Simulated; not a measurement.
Steps from a short run of molecular dynamics on a 2×2×2 supercell (16 atoms) of CdS (rocksalt), relaxed with r2SCAN; forces from PBEsol in a PAW code, 2×2×2 mesh, Fermi-Dirac smearing of 0.190 eV, Langevin thermostat and barostat (NPT), set at 2200 K. Classical nuclei, no spin polarisation; a few dozen steps show the first response, not equilibrium. The structure comes from a prototype and may be hypothetical.

Question: At 12 fs the positions in Å are
```
cell (Å): 0.000 5.455 5.455; 5.455 0.000 5.455; 5.455 5.455 0.000
Cd   0.066  -0.031  -0.038
S    2.747   2.634   2.645
Cd   2.744   2.754   0.058
S    5.369   5.430   2.783
Cd   2.615  -0.051   2.693
S    5.512   2.758   5.344
Cd   5.443   2.734   2.772
S    8.251   5.671   5.324
Cd  -0.009   2.654   2.765
S    2.708   5.466   5.555
Cd   2.733   5.544   2.734
S    5.502   8.143   5.493
Cd   2.814   2.749   5.432
S    5.424   5.386   8.185
Cd   5.461   5.514   5.486
S    8.162   8.173   8.060
```
What are the forces, and how far does the free energy (smearing included) lie above that of step 0, with the atoms on their sites?

Answer: 18.1 meV an atom; forces in eV/Å:
```
cell (Å), as above: 0.000 5.455 5.455; 5.455 0.000 5.455; 5.455 5.455 0.000
Cd  -0.249   0.087   0.026
S   -0.215   0.519   0.121
Cd   0.070   0.114  -0.254
S   -0.151   0.224  -0.164
Cd   0.282   0.096   0.251
S    0.257   0.113   0.353
Cd  -0.027  -0.207  -0.279
S    0.022  -0.831   0.204
Cd   0.064   0.257  -0.079
S   -0.059  -0.208  -0.421
Cd  -0.303  -0.329  -0.096
S   -0.376   0.231  -0.045
Cd  -0.096   0.348  -0.154
S    0.500  -0.189  -0.125
Cd   0.125  -0.241   0.084
S    0.156   0.016   0.578
```

Question: At 48 fs the positions in Å are
```
cell (Å): 0.000 5.485 5.485; 5.485 0.000 5.485; 5.485 5.485 0.000
Cd   0.274  -0.003  -0.140
S    2.834   2.308   2.418
Cd   2.748   2.930   0.123
S    5.175   5.593   2.887
Cd   2.497  -0.237   2.687
S    5.705   2.833   5.247
Cd   5.402   2.652   2.967
S    8.368   6.024   5.198
Cd  -0.037   2.537   2.835
S    2.752   5.425   5.705
Cd   2.805   5.741   2.700
S    5.526   8.219   5.442
Cd   3.046   2.864   5.383
S    5.654   5.305   8.347
Cd   5.572   5.686   5.584
S    8.159   8.222   7.964
```
What are the forces, and how far does the free energy (smearing included) lie above that of step 0, with the atoms on their sites?

Answer: 132.7 meV an atom; forces in eV/Å:
```
cell (Å), as above: 0.000 5.485 5.485; 5.485 0.000 5.485; 5.485 5.485 0.000
Cd  -0.758  -0.062   0.546
S   -0.094   0.925   1.227
Cd   0.655   0.159  -1.023
S    0.983  -0.945  -0.303
Cd   0.230   0.318   0.727
S    0.348   0.424   1.957
Cd  -0.253  -0.239  -2.329
S   -0.137  -2.455   0.271
Cd   0.321   1.204   0.012
S    0.518  -0.481  -1.064
Cd  -1.418  -0.735  -0.076
S   -0.660   0.568   0.310
Cd  -0.490   1.457  -0.092
S    0.667  -0.282  -1.133
Cd   0.094  -0.316   0.146
S   -0.007   0.458   0.824
```

Question: At 72 fs the positions in Å are
```
cell (Å): 0.000 5.505 5.505; 5.505 0.000 5.505; 5.505 5.505 0.000
Cd   0.361   0.091  -0.146
S    3.009   2.096   2.458
Cd   2.774   3.054   0.008
S    5.343   5.635   2.822
Cd   2.474  -0.349   2.725
S    5.894   2.886   5.539
Cd   5.350   2.556   3.036
S    8.410   5.919   5.130
Cd  -0.023   2.521   2.849
S    3.053   5.249   5.591
Cd   2.788   5.802   2.620
S    5.374   8.313   5.434
Cd   3.176   2.990   5.331
S    5.843   5.262   8.245
Cd   5.645   5.719   5.619
S    8.055   8.367   8.325
```
What are the forces, and how far does the free energy (smearing included) lie above that of step 0, with the atoms on their sites?

Answer: 124.6 meV an atom; forces in eV/Å:
```
cell (Å), as above: 0.000 5.505 5.505; 5.505 0.000 5.505; 5.505 5.505 0.000
Cd  -0.303  -0.323   0.270
S   -0.432   1.217  -0.005
Cd   1.488  -0.043   0.201
S   -0.353  -1.091  -0.500
Cd   0.217   1.763  -0.401
S   -1.182  -0.400   0.331
Cd   0.510  -0.008  -0.610
S    0.107  -0.099   1.527
Cd   0.396   1.438   0.040
S   -0.664   1.428  -0.312
Cd   0.131  -0.471  -0.118
S    0.054   0.479   0.054
Cd  -0.514  -2.208  -0.336
S    0.364  -0.097  -0.030
Cd   0.186   0.145  -0.050
S   -0.006  -1.729  -0.060
```

Question: At 78 fs the positions in Å are
```
cell (Å): 0.000 5.512 5.512; 5.512 0.000 5.512; 5.512 5.512 0.000
Cd   0.350   0.105  -0.149
S    3.064   2.059   2.460
Cd   2.788   3.079  -0.014
S    5.446   5.611   2.768
Cd   2.475  -0.377   2.728
S    5.935   2.899   5.632
Cd   5.343   2.519   3.045
S    8.425   5.901   5.170
Cd  -0.008   2.533   2.841
S    3.125   5.223   5.558
Cd   2.775   5.812   2.592
S    5.354   8.336   5.441
Cd   3.195   3.010   5.312
S    5.861   5.261   8.231
Cd   5.678   5.733   5.625
S    8.038   8.375   8.408
```
What are the forces, and how far does the free energy (smearing included) lie above that of step 0, with the atoms on their sites?

Answer: 138.7 meV an atom; forces in eV/Å:
```
cell (Å), as above: 0.000 5.512 5.512; 5.512 0.000 5.512; 5.512 5.512 0.000
Cd  -0.206  -0.333   0.294
S   -0.729   1.083  -0.016
Cd   1.520  -0.095   0.375
S   -0.830  -0.699  -0.449
Cd   0.394   2.029  -0.520
S   -1.401  -0.544   0.114
Cd   0.916   0.140  -0.334
S    0.126   0.172   1.471
Cd   0.340   1.063   0.113
S   -0.829   2.099  -0.218
Cd   0.534  -0.409  -0.116
S    0.240   0.379  -0.133
Cd  -0.466  -2.968  -0.464
S    0.267  -0.063   0.243
Cd   0.165   0.180  -0.144
S   -0.040  -2.032  -0.216
```

Question: At 84 fs the positions in Å are
```
cell (Å): 0.000 5.519 5.519; 5.519 0.000 5.519; 5.519 5.519 0.000
Cd   0.338   0.124  -0.155
S    3.110   2.051   2.468
Cd   2.794   3.099  -0.030
S    5.556   5.565   2.717
Cd   2.474  -0.401   2.729
S    5.968   2.907   5.721
Cd   5.329   2.471   3.051
S    8.447   5.876   5.233
Cd  -0.002   2.559   2.840
S    3.170   5.217   5.539
Cd   2.771   5.810   2.571
S    5.322   8.364   5.438
Cd   3.205   3.008   5.297
S    5.887   5.256   8.213
Cd   5.713   5.748   5.610
S    8.032   8.350   8.490
```
What are the forces, and how far does the free energy (smearing included) lie above that of step 0, with the atoms on their sites?

Answer: 147.5 meV an atom; forces in eV/Å:
```
cell (Å), as above: 0.000 5.519 5.519; 5.519 0.000 5.519; 5.519 5.519 0.000
Cd  -0.128  -0.349   0.299
S   -1.223   0.808   0.019
Cd   1.487  -0.137   0.573
S   -1.356  -0.168  -0.332
Cd   0.772   1.873  -0.553
S   -1.582  -0.641  -0.042
Cd   1.522   0.320  -0.115
S    0.127   0.384   1.244
Cd   0.282   0.546   0.165
S   -0.822   2.150  -0.181
Cd   0.771  -0.372  -0.108
S    0.491   0.227  -0.268
Cd  -0.416  -3.034  -0.505
S    0.103   0.013   0.450
Cd   0.076   0.188  -0.170
S   -0.102  -1.809  -0.478
```

Question: At 102 fs the positions in Å are
```
cell (Å): 0.000 5.547 5.547; 5.547 0.000 5.547; 5.547 5.547 0.000
Cd   0.284   0.189  -0.192
S    3.162   2.136   2.506
Cd   2.822   3.158  -0.060
S    5.810   5.521   2.643
Cd   2.462  -0.416   2.732
S    5.986   2.877   5.905
Cd   5.287   2.335   3.060
S    8.552   5.896   5.429
Cd  -0.002   2.690   2.856
S    3.212   5.447   5.534
Cd   2.817   5.792   2.476
S    5.246   8.459   5.414
Cd   3.238   2.975   5.257
S    5.920   5.270   8.162
Cd   5.812   5.799   5.522
S    7.956   8.244   8.754
```
What are the forces, and how far does the free energy (smearing included) lie above that of step 0, with the atoms on their sites?

Answer: 190.1 meV an atom; forces in eV/Å:
```
cell (Å), as above: 0.000 5.547 5.547; 5.547 0.000 5.547; 5.547 5.547 0.000
Cd   0.197  -0.430   0.314
S   -2.698   0.409   0.102
Cd   0.580  -0.124   1.510
S   -3.637   0.724   0.020
Cd   2.871   0.338  -0.529
S   -1.350  -0.534  -0.375
Cd   3.327   0.561   0.230
S    0.010   0.433   0.407
Cd   0.153  -0.302   0.348
S   -0.608  -0.830  -0.379
Cd   0.605  -0.190   0.383
S    1.361   0.097  -0.368
Cd  -0.219  -0.068  -0.220
S    0.034   0.321   0.608
Cd  -0.305   0.110  -0.122
S   -0.322  -0.515  -1.928
```

Run time: the PBEsol dynamics run behind this (16 atoms in its input) took 4 min (wall time) on 4 threads of Arm Neoverse V1, with a peak memory of 1.4 GiB. Command: `dft run input.yaml --threads 4 --pin off --max-ram 3686MiB --backend cpu --events-out ev --progress --plain --runs-dir out`. The host was shared with other jobs. The program was a development build.
